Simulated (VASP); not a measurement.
# CsBr: single point with PBE

Crystal: CsBr.

```
CELL_PARAMETERS angstrom
0.00000 3.69305 3.69305
3.69305 0.00000 3.69305
3.69305 3.69305 0.00000
ATOMIC_POSITIONS crystal
Cs 0.00000 0.00000 0.00000
Br 0.50000 0.50000 0.50000
```

The cell was built by a generator and needn't be a form met in nature.

```
Program                : VASP 6.6.1
Task                   : single point
Functional             : PBE
Potentials or basis    : VASP PAW PBE potentials, release 64 (Cs_sv, Br)
Cutoff                 : 520 eV
k mesh                 : 5 × 5 × 5
Occupations            : fermi-dirac, width 0.1 eV
Spin                   : no spin polarisation
Dipole correction      : no
Further INCAR settings : ALGO = Fast; EDIFF = 1e-07; NBANDS = 15
```

```
Pressure               : 0.0 GPa
Band gap on the k mesh : 4.27 eV, direct
```

Levels at points of the mesh, in eV from the valence-band top:
| k point | band 5 | band 6 | band 7 | band 8 | band 9 | band 10 | band 11 | band 12 |
| --- | --- | --- | --- | --- | --- | --- | --- | --- |
| (0.00, 0.00, 0.00) | -6.20 | 0.00 | 0.00 | 0.00 | 4.27 | 6.45 | 6.45 | 6.45 |

It took 14 s on 1 thread of AMD EPYC 9R45 96-Core Processor (Zen 5) (shared host), peak memory 0.2 GiB.

Caveat: spin-orbit coupling is left out, which moves the levels of the heavy elements. A hybrid or GW would open this gap; PBE tends to underestimate it.
